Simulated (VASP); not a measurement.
# ZrO₂: training a force field on the fly

ZrO₂, molecule in box, 3 atoms in the cell. PBE, machine-learned force field trained on the fly; PAW potentials O, Zr_sv (PBE set).

## Input

INCAR.step1:
```
ALGO = Fast
ANDERSEN_PROB = 0.1
EDIFF = 1E-5
ENCUT = 400
IBRION = 0
ISIF = 2
ISMEAR = 0
ISYM = 0
LCHARG = F
LREAL = F
LWAVE = F
MDALGO = 1
ML_CTIFOR = 1E-6
ML_ICRITERIA = 0
ML_LMLFF = T
ML_MODE = train
ML_NMDINT = 1
ML_WTSIF = 1E-10
NELM = 100
NELMIN = 4
NSW = 160
POTIM = 0.7
PREC = Normal
RANDOM_SEED = 150040 0 0
SIGMA = 0.05
TEBEG = 300
```

INCAR.step2:
```
ALGO = Fast
EDIFF = 1E-5
ENCUT = 400
IBRION = 0
ISIF = 2
ISMEAR = 0
ISYM = 0
LANGEVIN_GAMMA = 10 10
LCHARG = F
LREAL = F
LWAVE = F
MDALGO = 3
ML_CTIFOR = 0.02
ML_LMLFF = T
ML_MODE = train
ML_NMDINT = 2
ML_WTSIF = 1E-10
NELM = 100
NELMIN = 4
NSW = 2500
POTIM = 0.7
PREC = Normal
RANDOM_SEED = 283677 0 0
SIGMA = 0.05
TEBEG = 180
TEEND = 375
```

INCAR.step3:
```
ALGO = Fast
EDIFF = 1E-5
ENCUT = 400
ISMEAR = 0
ISYM = 0
LCHARG = F
LREAL = F
LWAVE = F
ML_LMLFF = T
ML_MODE = refit
ML_WTSIF = 1E-10
NELM = 100
NELMIN = 4
PREC = Normal
SIGMA = 0.05
```

INCAR.step4:
```
ENCUT = 400
IBRION = -1
ISMEAR = 0
ISYM = 0
LCHARG = F
LWAVE = F
ML_LMLFF = T
ML_MODE = run
NSW = 0
NWRITE = 2
PREC = Normal
SIGMA = 0.05
```

INCAR.step5:
```
ALGO = Fast
EDIFF = 1E-5
ENCUT = 400
ISMEAR = 0
ISYM = 0
LCHARG = F
LREAL = F
LWAVE = F
NELM = 100
NELMIN = 4
PREC = Normal
SIGMA = 0.05
```

INCAR.step6:
```
EDIFFG = -2E-4
ENCUT = 400
IBRION = 2
ISIF = 2
ISMEAR = 0
ISYM = 0
LCHARG = F
LWAVE = F
ML_LMLFF = T
ML_MODE = run
NSW = 300
NWRITE = 0
PREC = Normal
SIGMA = 0.05
```

INCAR.step9:
```
ENCUT = 400
IBRION = 5
ISMEAR = 0
ISYM = 0
LCHARG = F
LWAVE = F
ML_LMLFF = T
ML_MODE = run
NFREE = 2
NSW = 1
NWRITE = 0
POTIM = 0.01
PREC = Normal
SIGMA = 0.05
```

KPOINTS:
```
k-points
0
Gamma
  1 1 1
```

POSCAR.step1:
```
ZrO2
1.0
    8.0000000000      0.0000000000      0.0000000000
    0.0000000000      8.5000000000      0.0000000000
    0.0000000000      0.0000000000      7.5000000000
O Zr
2 1
Direct
    0.6035937500      0.6190176500      0.5752333300
    0.3964062500      0.3809823500      0.4247666700
    0.5653437500      0.4149941200      0.5703533400
```

Commands (each step's output is kept before the next begins):
```
cat potpaw_PBE.64/O/POTCAR potpaw_PBE.64/Zr_sv/POTCAR > POTCAR
cp INCAR.step1 INCAR
cp POSCAR.step1 POSCAR
mpirun -np 4 vasp_gam > vasp.out
cp ML_ABN ../ML_AB
cp CONTCAR POSCAR
cp ../ML_AB ML_AB
cp INCAR.step2 INCAR
mpirun -np 4 vasp_gam > vasp.out
cp ML_ABN ../ML_AB
cp CONTCAR POSCAR
cp ../ML_AB ML_AB
cp INCAR.step3 INCAR
mpirun -np 4 vasp_gam > vasp.out
cp ML_FFN ../ML_FF
cp ../ML_FF ML_FF
rm ML_AB
cp INCAR.step4 INCAR
mpirun -np 4 vasp_gam > vasp.out
cp INCAR.step5 INCAR
mpirun -np 4 vasp_gam > vasp.out
cp INCAR.step6 INCAR
mpirun -np 4 vasp_gam > vasp.out
cp CONTCAR ../POSCAR.min
cp CONTCAR POSCAR
cp INCAR.step5 INCAR
mpirun -np 4 vasp_gam > vasp.out
cp INCAR.step4 INCAR
mpirun -np 4 vasp_gam > vasp.out
cp INCAR.step9 INCAR
mpirun -np 4 vasp_gam > vasp.out
# HESSEMAT: energy, positions and Cartesian Hessian from this step
cp HESSEMAT ../HESSEMAT
```

## Result

- Force error of the fit (eV/Å): 0.007
- Energy error of the fit (eV/atom): 0.0001
- DFT steps: 175

The training runs are MD at 180 to 375 K, 1.9 ps in all.

Between the last frame of the training run and the structure relaxed on the force field, the force field gives 0.046 eV and DFT 0.021 eV.

ML_LOGFILE.step1:
```
# STATUS This line describes the overall status of each step.
# STATUS
# STATUS nstep ..... MD time step or input structure counter
# STATUS state ..... One-word description of step action
# STATUS             - "accurate"  (1) : Errors are low, force field is used
# STATUS             - "threshold" (2) : Errors exceeded threshold, structure is sampled from ab initio
# STATUS             - "learning"  (3) : Stored configurations are used for training force field
# STATUS             - "critical"  (4) : Errors are high, ab initio sampling and learning is enforced
# STATUS             - "predict"   (5) : Force field is used in prediction mode only, no error checking
# STATUS             - "predfast"  (6) : Prediction mode only, no error checking, no error estimates
# STATUS             - "interval"  (7) : Errors exceeded threshold, but too close to last sampling (ML_NMDINT)
# STATUS is ........ Integer representation of above one-word description (integer in parenthesis)
# STATUS doabin .... Perform ab initio calculation (T/F)
# STATUS iff ....... Force field available (T/F, False after startup hints to possible convergence problems)
[... 34 lines left out ...]
BEEF                  157   7.19185941E-06   2.33083225E-03   1.30919510E-03   1.00000000E-06   6.76553485E-02   4.07720105E-02
BEEF                  158   7.27338173E-06   2.16168087E-03   1.21990399E-03   1.00000000E-06   6.84156587E-02   4.11001927E-02
BEEF                  159   7.28618963E-06   1.99211238E-03   1.12411711E-03   1.00000000E-06   6.84326893E-02   4.09629815E-02
BEEF                  160   7.30199849E-06   1.83288676E-03   1.02974543E-03   1.00000000E-06   7.06733302E-02   4.22475360E-02
ERR                   157   9.23344544E-05   8.44888191E-03   3.98355576E+00
ERR                   158   9.39359791E-05   8.58750776E-03   3.99453676E+00
ERR                   159   9.34409766E-05   8.63330307E-03   3.99125987E+00
ERR                   160   9.69068063E-05   9.14816911E-03   4.01981778E+00
```

ML_LOGFILE.step2:
```
# STATUS This line describes the overall status of each step.
# STATUS
# STATUS nstep ..... MD time step or input structure counter
# STATUS state ..... One-word description of step action
# STATUS             - "accurate"  (1) : Errors are low, force field is used
# STATUS             - "threshold" (2) : Errors exceeded threshold, structure is sampled from ab initio
# STATUS             - "learning"  (3) : Stored configurations are used for training force field
# STATUS             - "critical"  (4) : Errors are high, ab initio sampling and learning is enforced
# STATUS             - "predict"   (5) : Force field is used in prediction mode only, no error checking
# STATUS             - "predfast"  (6) : Prediction mode only, no error checking, no error estimates
# STATUS             - "interval"  (7) : Errors exceeded threshold, but too close to last sampling (ML_NMDINT)
# STATUS is ........ Integer representation of above one-word description (integer in parenthesis)
# STATUS doabin .... Perform ab initio calculation (T/F)
# STATUS iff ....... Force field available (T/F, False after startup hints to possible convergence problems)
[... 34 lines left out ...]
BEEF                 2497   1.31304132E-04   9.82527128E-03   5.35144998E-03   2.00000000E-02   9.01094829E-02   4.94002785E-02
BEEF                 2498   1.30987804E-04   9.72463885E-03   5.32331979E-03   2.00000000E-02   9.02987054E-02   4.94274659E-02
BEEF                 2499   1.30835025E-04   9.63757204E-03   5.30248904E-03   2.00000000E-02   9.04915448E-02   4.94716407E-02
BEEF                 2500   1.30892342E-04   9.56540416E-03   5.29114654E-03   2.00000000E-02   9.06221105E-02   4.95311908E-02
ERR                     0   9.67296533E-05   9.13781668E-03   4.02342827E+00
ERR                  1299   1.04299044E-04   7.94396458E-03   3.83590663E+00
ERR                  1898   1.10007629E-04   8.03881432E-03   3.99865010E+00
ERR                  2379   8.86221134E-05   8.64800688E-03   3.95407000E+00
```

ML_LOGFILE.step3:
```
# STATUS This line describes the overall status of each step.
# STATUS
# STATUS nstep ..... MD time step or input structure counter
# STATUS state ..... One-word description of step action
# STATUS             - "accurate"  (1) : Errors are low, force field is used
# STATUS             - "threshold" (2) : Errors exceeded threshold, structure is sampled from ab initio
# STATUS             - "learning"  (3) : Stored configurations are used for training force field
# STATUS             - "critical"  (4) : Errors are high, ab initio sampling and learning is enforced
# STATUS             - "predict"   (5) : Force field is used in prediction mode only, no error checking
# STATUS             - "predfast"  (6) : Prediction mode only, no error checking, no error estimates
# STATUS             - "interval"  (7) : Errors exceeded threshold, but too close to last sampling (ML_NMDINT)
# STATUS is ........ Integer representation of above one-word description (integer in parenthesis)
# STATUS doabin .... Perform ab initio calculation (T/F)
# STATUS iff ....... Force field available (T/F, False after startup hints to possible convergence problems)
[... 19 lines left out ...]
# BEEF bee_max_stress ... Bayesian error estimate of stresses (max) (kB)
# BEEF bee_ave_stress ... Bayesian error estimate of stresses (average) (kB)
# BEEF              nstep       bee_energy    bee_max_force    bee_ave_force        threshold   bee_max_stress   bee_ave_stress
# BEEF                  2                3                4                5                6                7                8
# SPRSC This line shows the results of sparsification regarding the number
# SPRSC of reference structures and local reference configurations.
# SPRSC
STATUS                  0  learning  3      T      F         0         0
STATUS                  1  accurate  1      F      T         1         1
SPRSC                   0       175       175 O         36        36 Zr        17        17
ERR                     0   7.80742212E-05   7.21702907E-03   4.05792258E+00
```

VASP 6.6.1 took 210 s on 4 cores (Intel Xeon Platinum 8488C (Sapphire Rapids)), a shared host.
